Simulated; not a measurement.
**LaMg2Pd: relaxing cell and atoms at 5 GPa**

The start is LaMg2Pd, a structure type of another compound, with these elements put in. Where does it settle when we relax cell and atoms at 5 GPa, and what is it like there?

Method: DFT, PBE, no spin polarisation, plane waves, PAW.

## 1. The cell

Symmetry: Cmcm, No. 63, orthorhombic system. The conventional cell has a = 4.502 Å, b = 10.575 Å, c = 8.065 Å, α = 90.00°, β = 90.00°, γ = 90.00°. Around Pd (site symmetry m2m) lie 6 Mg at 2.78 to 2.87 Å and 3 La at 3.05 to 3.18 Å. La (site symmetry m2m) has 3 Pd at 3.05 to 3.18 Å and 10 Mg at 3.45 to 3.53 Å as nearest neighbours. Mg (site symmetry m) is surrounded by 3 Pd at 2.78 to 2.87 Å and 4 Mg at 3.14 to 3.29 Å.

Structure file:

```
Pd La Mg
1.0
     4.50226    0.00000    0.00000
     2.25113   -5.28745    0.00000
     0.00000    0.00000   -8.06529
Pd La Mg
2 2 4
Direct
  0.77164 0.45672 0.75000
  0.22836 0.54328 0.25000
  0.05961 0.88078 0.75000
  0.94039 0.11922 0.25000
  0.35019 0.29962 0.94470
  0.64981 0.70038 0.44470
  0.64981 0.70038 0.05530
  0.35019 0.29962 0.55530
```

The first density is read from a saved solution for the starting cell.

## 2. The walk to rest

File input.yaml:

```yaml
crystal:
  lattice:
    - [4.502265, 0.0, 0.0]
    - [2.251133, -5.287451, 0.0]
    - [0.0, 0.0, -8.06529]
  atoms:
    - { symbol: Pd, position: [0.77164, 0.45672, 0.75] }
    - { symbol: Pd, position: [0.22836, 0.54328, 0.25] }
    - { symbol: La, position: [0.05961, 0.88078, 0.75] }
    - { symbol: La, position: [0.94039, 0.11922, 0.25] }
    - { symbol: Mg, position: [0.35019, 0.29962, 0.9447] }
    - { symbol: Mg, position: [0.64981, 0.70038, 0.4447] }
    - { symbol: Mg, position: [0.64981, 0.70038, 0.0553] }
    - { symbol: Mg, position: [0.35019, 0.29962, 0.5553] }
  symmetry: { tolerance: 0.0003 }
kpoints:
  mp_grid: { grid: [6, 6, 3], shift: [0, 0, 0] }
magnetization:
  spin_polarized: false
scf:
  occupations: { method: fermi_dirac }
  lower_state_search: "off"
hamiltonian:
  pseudopotentials: { kind: paw }
  xc: pbe
basis:
  ecutwfc: 420
  fft_grid_basis: typed
relax:
  max_steps: 60
  cell: { p_target: 5.0 }
  f_tol: 0.03
output:
  forces: true
  stress: true
  eigenvalues: true
  bader: true
  populations: true
  elf: true
  write_potential: true
  volumetric_format: npy
  dos:
    e_range: [-12, 8]
    de: 0.05
    projected: { site_lists: { La: [La], Mg: [Mg], Pd: [Pd] } }
  write_density: true
checkpoint:
  read: saved_state
```

On the command line:

```sh
dft run input.yaml --threads 2 --pin off --max-ram 2560MiB --backend cpu --events-out ev --progress --plain --runs-dir out
```

Output, cut to the lines that bear on the results:

```text
Warning: checkpoint.read: basis.xc_grid differs: saved 1, current 2 (points along each axis for each point of the dense box; where the key is left out runs that use forces, runs that use the stress, dielectric runs by a finite field, finite-displacement phonons, runs of [...]
Warning: RAYON_NUM_THREADS=2 ignored (pool sized by the plan → 2); use --threads N
La: projections on atomic orbitals take those of the free atom [Kr 4d10] 4f0 5s2 5p6 5d1 6s2, of charge +0.00 (hamiltonian.pseudopotentials.projection_atoms); the dataset's partial waves leave at most 1.9e-5 of an orbital's norm unspanned inside its sphere
[...]
Pseudopotentials: kind: paw
Pseudopotential: Pd, paw, valence charge 18, recommended cutoff 420 eV (normal), Pd.paw
Pseudopotential: La, paw, valence charge 11, recommended cutoff 420 eV (normal), La.paw
Pseudopotential: Mg, paw, valence charge 10, recommended cutoff 420 eV (normal), Mg.paw
Functional definition: PBE
[...]
Crystal: 8 atoms, lattice volume = 191.998 Å³
Basis set: ecut = 420 eV, 3781 PW (Γ), exchange–correlation on 64×80×108 points (8 copies of the dense FFT grid, shifted against one another)
Bands: 59, of which v1, the nominal top of the filled ones, is band 49 counted from 1 (48 counted from 0)
Symmetry: 8 space group operations
Space group: Cmcm (ITA 63), of the structure as read, at distance tolerance 1.7e-3 Å
k-points: 26 of 108
[...]
SCF iter   1: F=—  HF=-34145.395584 eV  |F-HF|=—  |Δ(HF+E_count)|=         —  Δρ=7.35e-4  dr2=1.34e-3  ethr=9.58e-7  ⟨swp⟩=4.0  Hψ=9975  notcnv=0
[...]
relax step   1: F+E_penalty+E_count = -34145.39583239 eV  Δ(F+E_penalty+E_count) = +0.000e0 eV  max|allowed force component| = 2.178e-1 eV/Å  Δτ_max = 0.0000 Å  P = -0.248 GPa  Ω = 191.998 Å³  (6 SCF iters, dr2 threshold 1.00e-7 eV, accepted)
[...]
relax step   3: F+E_penalty+E_count = -34145.26105756 eV  Δ(F+E_penalty+E_count) = -2.861e-1 eV  max|allowed force component| = 7.347e-2 eV/Å  Δτ_max = 0.0166 Å  P = +4.731 GPa  Ω = 177.653 Å³  energy of the carried Pulay correction = +1.248e-3 eV  (7 SCF iters, dr2 threshold 8.00e-7 eV, accepted)
[...]
relax step   4: F+E_penalty+E_count = -34145.24668688 eV  Δ(F+E_penalty+E_count) = +1.437e-2 eV  max|allowed force component| = 2.673e-2 eV/Å  Δτ_max = 0.0073 Å  P = +4.970 GPa  Ω = 177.068 Å³  energy of the carried Pulay correction = +1.301e-3 eV  (6 SCF iters, dr2 threshold 8.00e-7 eV, accepted)
[...]
```

## 3. The log goes on

Output, continued:

```text
iter 1 solved again at ethr=1.67e-6 eV; its pass at ethr=3.10e-3 eV (dr2=1.64e-3 eV) is discarded
SCF iter   1: F=—  HF=-34145.247210 eV  |F-HF|=—  |Δ(HF+E_count)|=         —  Δρ=7.83e-4  dr2=1.41e-3  ethr=1.67e-6  ⟨swp⟩=2.4  Hψ=8081  notcnv=0
preconditioner: auto → Kerker (q_TF=auto, 2.472 Å⁻¹)  [metal: Δε(μ)=0.016 eV  Ē_g=7.822 eV  σ=0.100 eV  W_gap=0.04  n_scr=42 (ndim 8)  ℏωp=18.9 eV  f_vac=0.000  D(μ)=4.83/eV (n_scr^D=26)]
SCF iter   2: F=—  HF=-34145.246889 eV  |F-HF|=—  |Δ(HF+E_count)|=   3.21e-4  Δρ=4.32e-4  dr2=4.05e-4  ethr=1.44e-6  ⟨swp⟩=2.0  Hψ=1719  notcnv=0
SCF iter   3: F=—  HF=-34145.246774 eV  |F-HF|=—  |Δ(HF+E_count)|=   1.15e-4  Δρ=1.08e-4  dr2=2.79e-5  ethr=4.14e-7  ⟨swp⟩=2.0  Hψ=2458  notcnv=0
SCF iter   4: F=—  HF=-34145.246986 eV  |F-HF|=—  |Δ(HF+E_count)|=   2.12e-4  Δρ=7.77e-5  dr2=1.53e-5  ethr=2.84e-8  ⟨swp⟩=2.0  Hψ=2721  notcnv=0
SCF iter   5: F=—  HF=-34145.246983 eV  |F-HF|=—  |Δ(HF+E_count)|=   2.73e-6  Δρ=1.57e-5  dr2=8.83e-7  ethr=1.56e-8  ⟨swp⟩=2.0  Hψ=1934  notcnv=0
SCF iter   6: F=-34145.246983 eV  HF=-34145.246983 eV  |F-HF|=2.91e-8  |Δ(HF+E_count)|=   1.72e-7  Δρ=4.25e-6  dr2=4.47e-8  ethr=1.17e-10  ⟨swp⟩=12.1  Hψ=14000  notcnv=0
SCF 5 converged in 6 iterations: F = -34145.246983 eV  dr2 = 4.47e-8
relax step   5: F+E_penalty+E_count = -34145.24698279 eV  Δ(F+E_penalty+E_count) = -2.959e-4 eV  max|allowed force component| = 7.050e-3 eV/Å  Δτ_max = 0.0048 Å  P = +4.999 GPa  Ω = 177.041 Å³  energy of the carried Pulay correction = +1.303e-3 eV  (6 SCF iters, dr2 threshold 1.15e-7 eV, accepted)
Basis set: ecut = 420 eV, 3469 PW (Γ), exchange–correlation on 60×80×108 points (8 copies of the dense FFT grid, shifted against one another)
Initial wavefunctions: pseudopotential atomic-orbital guess (no wavefunctions were taken with the density)
iter 1 solved again at ethr=1.30e-6 eV; its pass at ethr=3.10e-3 eV (dr2=1.28e-3 eV) is discarded
SCF iter   1: F=—  HF=-34145.245106 eV  |F-HF|=—  |Δ(HF+E_count)|=         —  Δρ=1.10e-4  dr2=3.58e-6  ethr=1.30e-6  ⟨swp⟩=3.3  Hψ=9837  notcnv=0
eigensolver tolerance schedule: the retry pair's looser diagonalisation over-reported the residual by 355.74 of it (diagonalisation noise at 0.18 of the residual, at the tolerance the schedule requests for it); recorded, not acted on — ethr = c·dr2/N_el stays at c = 1.0e-1
preconditioner: auto → Kerker (q_TF=auto, 2.472 Å⁻¹)  [metal: Δε(μ)=0.018 eV  Ē_g=7.823 eV  σ=0.100 eV  W_gap=0.04  n_scr=42 (ndim 8)  ℏωp=18.9 eV  f_vac=0.000  D(μ)=4.84/eV (n_scr^D=26)]
SCF iter   2: F=—  HF=-34145.245223 eV  |F-HF|=—  |Δ(HF+E_count)|=   1.16e-4  Δρ=5.66e-5  dr2=1.56e-6  ethr=3.65e-9  ⟨swp⟩=2.8  Hψ=3040  notcnv=0
SCF iter   3: F=—  HF=-34145.245224 eV  |F-HF|=—  |Δ(HF+E_count)|=   1.23e-6  Δρ=2.01e-5  dr2=4.67e-7  ethr=1.59e-9  ⟨swp⟩=2.0  Hψ=1977  notcnv=0
SCF iter   4: F=—  HF=-34145.245224 eV  |F-HF|=—  |Δ(HF+E_count)|=   2.91e-8  Δρ=3.64e-6  dr2=8.21e-9  ethr=4.77e-10  ⟨swp⟩=2.1  Hψ=2594  notcnv=0
SCF iter   5: F=—  HF=-34145.245224 eV  |F-HF|=—  |Δ(HF+E_count)|=   9.32e-9  Δρ=5.64e-7  dr2=5.38e-10  ethr=8.38e-12  ⟨swp⟩=2.1  Hψ=2167  notcnv=0
SCF iter   6: F=—  HF=-34145.245224 eV  |F-HF|=—  |Δ(HF+E_count)|=  1.46e-11  Δρ=2.18e-7  dr2=1.67e-10  ethr=1.00e-12  ⟨swp⟩=11.7  Hψ=9536  notcnv=0
SCF iter   7: F=-34145.245224 eV  HF=-34145.245224 eV  |F-HF|=0.00e0  |Δ(HF+E_count)|=  2.91e-11  Δρ=5.38e-8  dr2=6.25e-12  ethr=1.00e-12  ⟨swp⟩=6.3  Hψ=7509  notcnv=0
SCF 6 converged in 7 iterations: F = -34145.245224 eV  dr2 = 6.25e-12
relax step   6: F+E_penalty+E_count = -34145.24522398 eV  Δ(F+E_penalty+E_count) = +1.759e-3 eV  max|allowed force component| = 6.927e-3 eV/Å  Δτ_max = 0.0000 Å  P = +5.008 GPa  Ω = 177.041 Å³  stress off target by 3.41e-2 GPa  SCF on the basis re-selected at this cell (its energy is not comparable with the rows above)  (7 SCF iters)
basis re-selected at this cell: Δ(F+E_penalty+E_count) = +1.759e-3 eV, ΔP = +0.008 GPa vs the last step (what re-selecting the basis moved, of the pressure what is left beyond the Pulay correction that the steps carried, after the strain that the cell walked since its last selection, with what the two solves' SCF thresholds leave and, on support functions, any second-order correction that the steps lacked; it is no measure of the basis error at this ecutwfc). The dense FFT grid was sized anew with the basis: this SCF ran on 30×40×54 points, the steps before it on 32×40×54, so part of this shift can come from that change (see relax.cell in the input reference). This SCF's stress stands 3.41e-2 GPa from its target on what of the cell is left free (relax.cell.stress_tol is 5.00e-2 GPa) and its largest allowed force component is 6.93e-3 eV/Å (relax.f_tol is 3.00e-2 eV/Å): within both
SCF converged after 7 iterations
Free energy (F): -34145.245224 eV
Harris-Foulkes:  -34145.245224 eV  (|F-HF|=0.00e0)
Internal energy: -34145.089173 eV  (E = F + TS)
E sigma→0 (E₀):  -34145.167198 eV
Entropy (-TS):   -0.156051 eV (-19.506 meV/atom)
Fermi energy:    11.066352 eV
--- Per-component energies (eV) ---
  E_band       = -1898.341463
  E_kinetic    = 1724.667436
  E_local      = -12629.733138  (includes V_loc(G=0)·N_el)
  E_nonlocal   = 1004.439073
  E_hartree    = 4886.163020
  E_xc         = -736.088654
  E_vxc        = -873.426547  (∫ρ·V_xc dr)
  E_paw        = -19501.728630  (= ΣΔE_a)
  E_vpaw       = -896.614601  (= ΣTr[D̂ρ^β])
  E_aug_tail   = 0.000378  (compensation charges beyond the density's cutoff)
  E_ewald      = -8892.808657
  E_smearing   = -0.156051  (= −TS)
  E_closure    = -0.000000  (closes the sum)
  Σ components = -34145.245224   (vs F -34145.245224, Δ=0.00e0)
--- Forces (eV/Å), atoms counted from 1 ---
  atom   1  Pd     0.00000000    -0.00692711     0.00000000
  atom   2  Pd    -0.00000000     0.00692711     0.00000000
  atom   3  La    -0.00000000     0.00154580     0.00000000
  atom   4  La     0.00000000    -0.00154580     0.00000000
  atom   5  Mg    -0.00000000     0.00122970    -0.00282611
  atom   6  Mg     0.00000000    -0.00122970    -0.00282611
  atom   7  Mg     0.00000000    -0.00122970     0.00282611
  atom   8  Mg    -0.00000000     0.00122970     0.00282611
  max |Σ_I F_I| component: 6.51e-19 eV/Å
--- Stress (GPa, compression-positive) ---
        4.986531      -0.000000       0.000000
       -0.000000       5.034124       0.000000
        0.000000       0.000000       5.001991
  P = ⅓ Tr σ = 5.0075 GPa (50.075 kbar)
--- Band table (eV; the first three rows and the last of 26) ---
  k-point 0: bands = ["-73.6771", "-73.6771", "-64.2425", "-64.2420", "-64.2405", "-64.2399", "-39.4570", "-39.4570", "-39.4081", "-39.4080", "-39.3714", "-39.3712", "-31.0124", "-31.0111", "-31.0052", "-31.0049", "-30.9993", "-30.9959", "-30.9952", "-30.9947", "-30.9919", "-30.9884", "-30.9822", "-30.9801", "-21.5929", "-21.5758", "-5.5392", "-5.4260", "-5.4259", "-5.2640", "-5.2426", "-5.2143", "4.8091", "6.5327", "7.3979", "7.4096", "7.4570", "7.6067", "7.6397", "7.6599", "7.9286", "7.9425", "7.9579", "7.9906", "8.3443", "9.8919", "10.5589", "11.1447", "11.2260", "11.2831", "12.0041", "12.0152", "12.0504", "12.2734", "12.4834", "12.8579", "12.8770", "12.9453", "12.9583"]
  k-point 1: bands = ["-73.6771", "-73.6771", "-64.2424", "-64.2422", "-64.2403", "-64.2400", "-39.4570", "-39.4570", "-39.4081", "-39.4080", "-39.3713", "-39.3713", "-31.0121", "-31.0115", "-31.0051", "-31.0050", "-30.9986", "-30.9970", "-30.9951", "-30.9948", "-30.9908", "-30.9891", "-30.9817", "-30.9807", "-21.5887", "-21.5801", "-5.4919", "-5.4386", "-5.4062", "-5.3221", "-5.2356", "-5.2214", "5.1273", "5.9292", "7.3868", "7.3909", "7.4457", "7.5420", "7.6595", "7.7180", "7.7442", "7.8881", "7.9473", "7.9595", "9.3098", "9.9036", "10.4539", "10.9094", "11.3882", "11.4650", "11.7440", "11.8426", "12.2922", "12.4142", "12.5667", "12.7143", "12.8305", "12.8919", "12.9371"]
  k-point 2: bands = ["-73.6771", "-73.6771", "-64.2424", "-64.2419", "-64.2406", "-64.2400", "-39.4571", "-39.4570", "-39.4082", "-39.4080", "-39.3714", "-39.3712", "-31.0115", "-31.0101", "-31.0054", "-31.0051", "-31.0000", "-30.9970", "-30.9950", "-30.9945", "-30.9921", "-30.9884", "-30.9823", "-30.9799", "-21.5917", "-21.5749", "-5.5365", "-5.4499", "-5.4402", "-5.2663", "-5.2404", "-5.2116", "5.0120", "6.6696", "7.3693", "7.3897", "7.4908", "7.5595", "7.6255", "7.6627", "7.8231", "7.8420", "7.9028", "7.9882", "8.3469", "9.4849", "10.7662", "10.7919", "11.2490", "11.5456", "12.0825", "12.2558", "12.2856", "12.4075", "12.5274", "12.7083", "12.8875", "12.9520", "12.9911"]
  k-point 25: bands = ["-73.6771", "-73.6771", "-64.2417", "-64.2415", "-64.2410", "-64.2408", "-39.4570", "-39.4570", "-39.4089", "-39.4089", "-39.3714", "-39.3714", "-31.0113", "-31.0107", "-31.0064", "-31.0057", "-30.9995", "-30.9983", "-30.9960", "-30.9947", "-30.9890", "-30.9888", "-30.9811", "-30.9808", "-21.5725", "-21.5646", "-5.5028", "-5.4854", "-5.4580", "-5.4344", "-5.3908", "-5.2946", "6.8411", "6.8843", "7.0764", "7.1498", "7.5879", "7.6046", "7.6818", "7.8170", "7.9357", "8.0535", "8.2636", "8.5172", "8.6081", "8.9235", "9.8741", "10.1363", "10.5159", "10.6492", "11.7793", "12.2325", "12.3306", "12.5553", "12.8498", "12.9091", "12.9691", "12.9957", "13.0530"]
--- Relaxed structure (5 steps of the walk, 5 accepted, 1 SCFs on fresh bases) ---
  F+E_penalty+E_count = -34145.24522398 eV   max|allowed force component| = 6.927e-3 eV/Å   (the final SCF, on the basis selected at the relaxed cell)
  cell:  # Å, volume = 177.0412 Å³
    - [4.2805537829551366, 2.023921252621651e-7, 0.0]
    - [2.140277134472768, -5.139300751938685, 0.0]
    - [0.0, 0.0, -8.047675512768691]
  atoms:
    - { symbol: Pd, position: [0.779368025370375, 0.44126394925925017, 0.7500000000000002] }
    - { symbol: Pd, position: [0.22063197462962497, 0.5587360507407502, 0.25000000000000006] }
    - { symbol: La, position: [0.062102120809731265, 0.8757957583805376, 0.7500000000000002] }
    - { symbol: La, position: [0.9378978791902685, 0.12420424161946293, 0.25000000000000006] }
    - { symbol: Mg, position: [0.3496634010217253, 0.3006731979565496, 0.9460469883287668] }
    - { symbol: Mg, position: [0.6503365989782746, 0.6993268020434509, 0.44604698832876666] }
    - { symbol: Mg, position: [0.6503365989782746, 0.6993268020434509, 0.05395301167123337] }
    - { symbol: Mg, position: [0.3496634010217253, 0.3006731979565496, 0.5539530116712336] }
--- Löwdin populations: 8 sites ---
  site symbol       q [e]
     0     Pd     17.4652
     1     Pd     17.4652
     2     La     12.3089
     3     La     12.3089
     4     Mg      9.0955
     5     Mg      9.0955
     6     Mg      9.0955
     7     Mg      9.0955
  spilling = 0.021123 (of n_electrons = 98.000000)
--- Bader charges: 8 sites ---
  site symbol  charge [e]  shift [e]
     0     Pd     -2.7921     0.0001
     1     Pd     -2.7921     0.0001
     2     La      0.9366     0.0000
     3     La      0.9366     0.0000
     4     Mg      0.9278     0.0001
     5     Mg      0.9278     0.0001
     6     Mg      0.9277     0.0001
     7     Mg      0.9277     0.0001
  estimated error of the sums over rays = 8.6e-4 e
```

It took 1.8 min on 2 threads of Arm Neoverse V1, shared host; peak memory 0.64 GiB.

The steps of the relaxation:

```tsv
step	energy from step 1 (eV/cell)	largest force component (eV/Å)	pressure (GPa)	volume (Å³)
1	0.0000	0.2178	-0.25	192.00
2	0.4209	0.1350	7.98	170.54
3	0.1348	0.0735	4.73	177.65
4	0.1491	0.0267	4.97	177.07
5	0.1488	0.0070	5.00	177.04
6	0.1506	0.0069	5.01	177.04
```

Step 1 is the start. Step 6 repeats the geometry before on a plane-wave basis chosen anew for that cell, so the energy can jump there without any move; the table keeps such jumps.

| input's cell | before | after | change |
| --- | --- | --- | --- |
| a (Å) | 4.502 | 4.281 | -4.9 % |
| b (Å) | 5.747 | 5.567 | -3.1 % |
| c (Å) | 8.065 | 8.048 | -0.2 % |
| γ (°) | 66.94 | 67.39 | +0.45° |
| volume (Å³/atom) | 24.00 | 22.13 | -7.8 % |

The largest move, 0.08 Å, apart from the change of the cell, is shared by several atoms, Pd1 among them.

With a target pressure of 5 GPa the walk minimises the enthalpy, not the energy.

## 4. Density of states

Counts of states in windows (eV from the Fermi level; tetrahedra), total and projected:

```tsv
from	to	total	La s	La d	La f	Mg s	Pd d
-4.5	-4.0	2.01	0.13	0.31	0.00	0.63	0.85
-4.0	-3.5	6.10	0.14	0.73	0.03	0.72	4.39
-3.5	-3.0	11.15	0.27	0.56	0.08	0.16	9.90
-3.0	-2.5	2.81	0.16	0.26	0.02	0.25	1.96
-2.5	-2.0	1.83	0.14	0.53	0.02	0.34	0.55
-2.0	-1.5	1.56	0.15	0.48	0.02	0.35	0.38
-1.5	-1.0	1.71	0.12	0.76	0.04	0.27	0.23
-1.0	-0.5	2.08	0.25	0.92	0.07	0.27	0.19
-0.5	0.0	2.62	0.21	1.34	0.13	0.15	0.14
0.0	0.5	2.08	0.14	1.14	0.14	0.12	0.09
0.5	1.0	3.04	0.21	1.59	0.36	0.12	0.09
1.0	1.5	3.31	0.10	1.60	0.79	0.12	0.12
```

The bands computed are complete only to about 1.9 eV above the Fermi level.

## 5. Atomic charges

Gathered by element (positive charge: electrons given up): Löwdin charges also hold the electrons that the projection spills.

```tsv
element	atoms	Bader charge (e)	Bader volume (Å³)	Löwdin charge (e)
Pd	2	-2.79	37.4	+0.54
La	2	+0.94	27.0	-1.31
Mg	4	+0.93	12.1	+0.90
```

The Löwdin projection spills 2.1 % of the electrons and depends on the orbitals chosen; where it disagrees with Bader's partition, neither is an observable.

## 6. Real-space fields

Maps in the plane spanned by a and b at height 0.250 along c (axes of the input's cell), one cell: a runs left to right (13 points from zero), b bottom to top (17 points), 67° apart. These are the smooth PAW fields, not the true ones near the nuclei.

Valence density. Ten steps from '0' (0.07 e/Å³) to '9' (13.60 e/Å³), finer at the low end (step k begins (100^(k/10) - 1)/99 of the way up):
```
4432000000123
2221000000011
1211000000001
2332110000011
3565311000012
4798631100012
4899962100012
3799973110001
2479874210001
1245653211111
1112322112222
3211111113444
5310000024555
5531000014555
5542000013555
5542000002455
5542000000245
```

ELF. Ten even steps from '0' (0.00) to '9' (0.85):
```
9973113321148
3321124543112
2222235565422
3333335666543
3555324566542
4656533466542
4643653355543
3653563344443
3466664332223
2345543321112
2222332223554
7312332226999
9831232138988
5972122139930
0894112128940
2896112115993
9996112211699
```

Atoms within 0.2 Å of the plane, in fractions of a and b: Pd at (0.22, 0.56), La at (0.94, 0.12).

At the density minimum on some short contacts:

```tsv
contact	length (Å)	minimum at (fraction)	density (e/Å³)	ELF
Pd1–Mg5	2.755	0.62	0.168	0.12
Pd1–La3	2.906	0.50	0.277	0.18
Mg5–Mg7	3.087	0.55	0.115	0.42
La3–Mg5	3.350	0.57	0.096	0.18
```

```
fraction  Pd1–Mg5  Pd1–La3  Mg5–Mg7  La3–Mg5
     0.2     6.95     6.21     1.43     1.62
     0.3     1.68     1.34    0.153     0.77
     0.4    0.465    0.415    0.116    0.218
     0.5    0.233    0.277    0.115    0.106
     0.6    0.171     0.48    0.116   0.0965
     0.7    0.238     1.16    0.153     0.12
     0.8     2.79     1.66     1.43     0.81
```

(Smooth valence density in e/Å³ at fractions of each contact.)

## 7. Summary of results

| quantity | value |
| --- | --- |
| moves | 4 |
| largest move | 0.08 Å (Pd) |
| space group (0.01 Å), before / after | Cmcm / Cmcm |
| cell | a = 4.281 Å, b = 5.567 Å, c = 8.048 Å, α = 90.00°, β = 90.00°, γ = 67.39° |
| volume | 22.13 Å³/atom (-7.8 %) |
| pressure at the end | 5.01 GPa |
| character | metal |
| density of states, mean within 0.25 eV of the Fermi level | 4.5 per eV per cell |
| Bader charges | Pd -2.79, La +0.94, Mg +0.93 e |

In words: The volume shrank by 7.8 %, and the largest move of an atom is 0.08 Å apart from the change of the cell. The run held to 8 symmetry operations, so a lower structure without them is not ruled out. Bands cross the Fermi level: a metal; within 0.25 eV of the Fermi level the density of states averages 4.5 per eV per cell. La loses most charge (+0.94 e on average) and Pd gains most (-2.79 e).
